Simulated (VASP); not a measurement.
AlB3P4:

```
Al B P
1.0
    -2.29104    2.29104    4.90240
     2.29104   -2.29104    4.90240
     2.29104    2.29104   -4.90240
Al B P
1 3 4
Direct
  0.00000 0.00000 0.00000
  0.75000 0.25000 0.50000
  0.25000 0.75000 0.50000
  0.50000 0.50000 0.00000
  0.00000 0.50000 0.50000
  0.21241 0.21241 0.00000
  0.50000 0.00000 0.50000
  0.78759 0.78759 0.00000
```

The cell was built by a generator and needn't be a form met in nature.

| Item | Value |
| --- | --- |
| Program | VASP 6.6.1 |
| Task | relaxation of cell and atoms |
| Functional | PBE |
| Potentials or basis | VASP PAW PBE potentials, release 64 (Al, B, P) |
| Cutoff | 520 eV |
| k mesh | 4 × 4 × 4 |
| Occupations | gaussian, width 0.15 eV |
| Spin | no spin polarisation |

At the start: pressure 3.7 GPa; volume 12.87 Å³/atom.

Question: Where does the relaxation end?

Answer: Over 24 steps the energy falls by 415.7 meV/atom and the volume is 12.04 Å³/atom (-6.4 %); space group I4/mmm (No. 139, to 0.05 Å).

Step by step:
```csv
step,energy change (eV),largest force (eV/Å),pressure (GPa),volume (Å³)
1,0.0000,5.6867,3.71,102.93
2,-1.9307,0.7269,-4.14,106.99
3,-1.9331,0.6721,-4.10,107.11
4,-2.1075,0.7852,0.19,102.05
5,-2.1684,0.9576,5.88,96.97
6,-2.2408,1.0521,6.40,96.19
7,-2.4420,1.1715,7.74,93.84
8,-2.7793,1.0814,12.17,89.04
9,0.0889,7.9718,50.27,79.03
10,-2.7074,1.3274,12.86,88.60
11,-2.4964,0.5842,23.86,83.87
12,-2.7173,1.1901,14.68,87.51
13,-2.9919,0.5488,11.14,89.08
14,-3.1398,1.4233,7.57,92.22
15,-3.1758,0.7011,8.17,91.23
16,-3.2682,0.2758,4.44,93.21
17,-3.2998,0.1578,0.15,95.79
18,-3.3007,0.0977,0.66,95.44
19,-3.3105,0.0534,0.40,95.69
20,-3.3243,0.0853,-0.34,96.43
21,-3.3244,0.0967,-0.33,96.49
22,-3.3240,0.1174,-0.49,96.61
23,-3.3244,0.1014,-0.42,96.53
24,-3.3253,0.0785,-0.15,96.31
```

Final structure:
```
CELL_PARAMETERS angstrom
-2.34348 2.34348 4.38423
2.34348 -2.34348 4.38423
2.34348 2.34348 -4.38423
ATOMIC_POSITIONS crystal
Al 0.00000 0.00000 0.00000
B 0.75000 0.25000 0.50000
B 0.25000 0.75000 0.50000
B 0.50000 0.50000 0.00000
P 0.00000 0.50000 0.50000
P 0.28085 0.28085 0.00000
P 0.50000 0.00000 0.50000
P 0.71915 0.71915 0.00000
```

Caveat: the k mesh is coarse (spacing up to 0.48 Å⁻¹), so the values aren't converged.

Timing: the PBE cell relaxation behind this (8 atoms in its input) took 2.7 min of wall time on 4 MPI ranks of Intel Xeon Platinum 8488C (Sapphire Rapids). Launch command: `mpirun -np 4 vasp_std > vasp.out`. The host was shared with other jobs.
